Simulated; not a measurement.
# YbGeAu single point

input.yaml

```yaml
crystal:
  lattice:
    - [3.50787413, 6.07581658, 0.0]
    - [-3.50787413, 6.07581658, 0.0]
    - [0.0, 0.0, 4.14294123]
  atoms:
    - { symbol: Ge, position: [0.0, 0.0, 0.0] }
    - { symbol: Au, position: [0.24925, 0.75075, 0.5] }
    - { symbol: Au, position: [0.75075, 0.0, 0.5] }
    - { symbol: Au, position: [0.0, 0.24925, 0.5] }
    - { symbol: Yb, position: [0.58268, 0.41732, 0.0], spin: 1.0 }
    - { symbol: Yb, position: [0.41732, 0.0, 0.0], spin: 1.0 }
    - { symbol: Yb, position: [0.0, 0.58268, 0.0], spin: 1.0 }
    - { symbol: Ge, position: [0.3333, 0.3334, 0.5] }
    - { symbol: Ge, position: [0.6667, 0.6666, 0.5] }
kpoints:
  mp_grid: { grid: [4, 4, 6], shift: [0, 0, 0] }
  band_path:
    path:
      - [0.0, 0.0, 0.0]
      - [0.50000001, 1.0e-08, 0.0]
      - [0.66666668, 0.33333335, 0.0]
      - [0.0, 0.0, 0.0]
      - [0.0, 0.0, 0.5]
      - [0.50000001, 1.0e-08, 0.5]
      - [0.66666668, 0.33333335, 0.5]
      - [0.0, 0.0, 0.5]
      - [0.50000001, 1.0e-08, 0.5]
      - [0.50000001, 1.0e-08, 0.0]
      - [0.66666668, 0.33333335, 0.5]
    npoints: 6
magnetization:
  spin_polarized: true
scf:
  occupations: { method: fermi_dirac }
  lower_state_search: "off"
  max_iter: 200
hamiltonian:
  pseudopotentials: { kind: paw }
  xc: pbe
  hubbard:
    projectors: all-electron-ortho-atomic
    sites: [{ species: Yb, l: f, u: 5.61, j: 0.47 }]
basis:
  ecutwfc: 420
  fft_grid_basis: typed
output:
  forces: true
  stress: true
  eigenvalues: true
  bader: true
  populations: true
  elf: true
  write_potential: true
  volumetric_format: npy
  dos:
    e_range: [-12, 8]
    de: 0.05
    projected: { site_lists: { Au: [Au], Ge: [Ge], Yb: [Yb] } }
checkpoint:
  read: saved_state
```

The saved state is an earlier solution for the same cell, perhaps on another mesh. The state carries no moments; the state need not be the lowest.

Parts of the output:

```
Warning: crystal.lattice misses the space group found at crystal.symmetry.tolerance 1.0e-5 in a digit that the deck types, which is why this is a warning: making the lattice exact moves one of its numbers by a whole unit of that number's last typed decimal, or more. The operation that it misses by the most changes a squared length by the fraction 1.03e-7.
Ge: projections on atomic orbitals take those of the free atom [Ar] 3d10 4s2 4p2, of charge +0.00 (hamiltonian.pseudopotentials.projection_atoms); the dataset's partial waves leave at most 1.2e-6 of an orbital's norm unspanned inside its sphere
Au: projections on atomic orbitals take those of the free atom [Kr 4d10 4f14] 5s2 5p6 5d10 6s1, of charge +0.00 (hamiltonian.pseudopotentials.projection_atoms); the dataset's partial waves leave at most 9.9e-5 of an orbital's norm unspanned inside its sphere
Yb: projections on atomic orbitals take those of the free atom [Kr 4d10] 4f14 5s2 5p6 5d0 6s2, of charge +0.00 (hamiltonian.pseudopotentials.projection_atoms); the dataset's partial waves leave at most 1.5e-4 of an orbital's norm unspanned inside its sphere
Pseudopotentials: kind: paw
Pseudopotential: Ge, paw, valence charge 14, recommended cutoff 420 eV (normal), Ge.paw
Pseudopotential: Au, paw, valence charge 19, recommended cutoff 420 eV (normal), Au.paw
Pseudopotential: Yb, paw, valence charge 24, recommended cutoff 420 eV (normal), Yb.paw
Functional definition: PBE
  exchange = pbe_x(kappa = kappa, mu = beta*pi^2/3)
  correlation = pbe_c(beta = beta)
Crystal: 9 atoms, lattice volume = 176.599 Å³
Basis set: ecut = 420 eV, 3475 PW (Γ), exchange–correlation on 96×96×60 points (8 copies of the dense FFT grid, shifted against one another)
Bands: 105, of which v1, the nominal top of the filled ones, is band 86 counted from 1 (85 counted from 0)
Symmetry: 4 space group operations
Space group: Amm2 (ITA 38), of the structure as read, at distance tolerance 5.6e-5 Å
Magnetic group: BNS 38.187 (UNI 285), of the structure as read, at distance tolerance 5.6e-5 Å
k-points: 28 of 96 (time reversal used)
Initial density: read from a saved state, or passed on in memory by an earlier SCF of this step, an earlier step, the calling program or the single point that the run made first
Starting moments: Σ|m| = 3 μB on 3 of 9 sites; this step starts from the density that it was given
Functional: x = pbe(κ = 0.804, μ = 0.2195), c = pbe(β = 0.0667)
SCF iter   1: F=—  Δρ=2.42e-3  dr2=4.26e-2  dr2_m=1.36e-4  M=-0.001 μB ∫|m|=0.004 μB
SCF iter   2: F=—  Δρ=1.44e-3  dr2=2.07e-2  dr2_m=6.74e-5  M=-0.001 μB ∫|m|=0.003 μB
SCF iter   3: F=—  Δρ=1.08e-3  dr2=1.28e-2  dr2_m=3.35e-5  M=-0.001 μB ∫|m|=0.003 μB
SCF iter   4: F=—  Δρ=4.66e-4  dr2=1.07e-3  dr2_m=1.69e-5  M=-0.000 μB ∫|m|=0.002 μB
SCF iter   5: F=—  Δρ=2.29e-4  dr2=5.66e-4  dr2_m=8.47e-6  M=-0.000 μB ∫|m|=0.001 μB
SCF iter   6: F=—  Δρ=1.62e-4  dr2=1.78e-4  dr2_m=4.23e-6  M=-0.000 μB ∫|m|=0.001 μB
SCF iter   7: F=—  Δρ=8.53e-5  dr2=4.65e-5  dr2_m=2.12e-6  M=-0.000 μB ∫|m|=0.001 μB
SCF iter   8: F=—  Δρ=7.11e-5  dr2=2.16e-5  dr2_m=1.06e-6  M=-0.000 μB ∫|m|=0.001 μB
SCF iter   9: F=—  Δρ=3.92e-5  dr2=7.05e-6  dr2_m=5.33e-7  M=-0.000 μB ∫|m|=0.000 μB
SCF iter  10: F=—  Δρ=4.53e-5  dr2=1.08e-5  dr2_m=1.78e-7  M=-0.000 μB ∫|m|=0.000 μB
SCF iter  11: F=—  Δρ=1.09e-5  dr2=1.17e-6  dr2_m=1.47e-9  M=-0.000 μB ∫|m|=0.000 μB
SCF iter  12: F=—  Δρ=1.29e-5  dr2=1.16e-6  dr2_m=1.36e-9  M=-0.000 μB ∫|m|=0.000 μB
SCF iter  13: F=—  Δρ=4.99e-6  dr2=3.09e-7  dr2_m=6.93e-10  M=-0.000 μB ∫|m|=0.000 μB
SCF iter  14: F=—  Δρ=4.56e-6  dr2=2.02e-7  dr2_m=3.60e-11  M=-0.000 μB ∫|m|=0.000 μB
SCF iter  15: F=-93722.3320 eV  Δρ=8.35e-7  dr2=1.01e-8  dr2_m=1.03e-11  M=0.000 μB ∫|m|=0.000 μB
Magnetization: 0.0000 μB (85.5000 up, 85.5000 down)
Absolute magnetization: 0.0000 μB (∫|ρ↑−ρ↓|, with the PAW one-centre terms)
Spin contamination: 0.0000 ħ² per cell (⟨S²⟩ above its minimum at these occupations)
Per-site moments (μB) at R_I (Å): [(5.961e-8, 1.1182), (1.595e-8, 1.1064), (7.834e-9, 1.1067), (1.595e-8, 1.1064), (6.519e-8, 1.2077), (3.600e-8, 1.2077), (6.519e-8, 1.2077), (-1.021e-8, 1.1064), (-1.021e-8, 1.1064)]
Free energy (F): -93722.3320 eV
Harris-Foulkes:  -93722.3320 eV  (|F-HF|=7.70e-9)
Internal energy: -93722.1839 eV  (E = F + TS)
E sigma→0 (E₀):  -93722.2579 eV
Entropy (-TS):   -0.1481 eV (-16.459 meV/atom)
Fermi energy:    15.9650 eV
--- Forces (eV/Å), atoms counted from 1 ---
  atom   1  Ge     0.0000     0.0000     0.0000
  atom   2  Au     0.1506     0.0008     0.0000
  atom   3  Au    -0.0762    -0.1319     0.0000
  atom   4  Au    -0.0746     0.1308     0.0000
  atom   5  Yb    -0.0618    -0.0006     0.0000
  atom   6  Yb     0.0314     0.0544     0.0000
  atom   7  Yb     0.0303    -0.0538     0.0000
  atom   8  Ge     0.0028    -0.0014     0.0000
  atom   9  Ge    -0.0027     0.0017     0.0000
--- Stress (GPa, compression-positive) ---
        6.3408       0.0012       0.0000
        0.0012       6.3421       0.0000
        0.0000       0.0000       8.3489
  P = ⅓ Tr σ = 7.0106 GPa (70.106 kbar)
--- Bader charges: 9 sites ---
  site symbol  charge [e]  shift [e]    m [muB]
     0     Ge     -0.0459     0.0005     0.0000
     1     Au     -0.8205     0.0005     0.0000
     2     Au     -0.8205     0.0005     0.0000
     3     Au     -0.8205     0.0005     0.0000
     4     Yb      1.2425     0.0000     0.0000
     5     Yb      1.2426     0.0000     0.0000
     6     Yb      1.2425     0.0000     0.0000
     7     Ge     -0.6101     0.0005     0.0000
     8     Ge     -0.6101     0.0005     0.0000
```

Origin: a known structure type with other elements, at an estimated volume, so it need not be a known compound.

Run time: the run behind this (9 atoms in its input) took 2.8 min (wall time) on 2 threads (processor not recorded). The program was a development build.
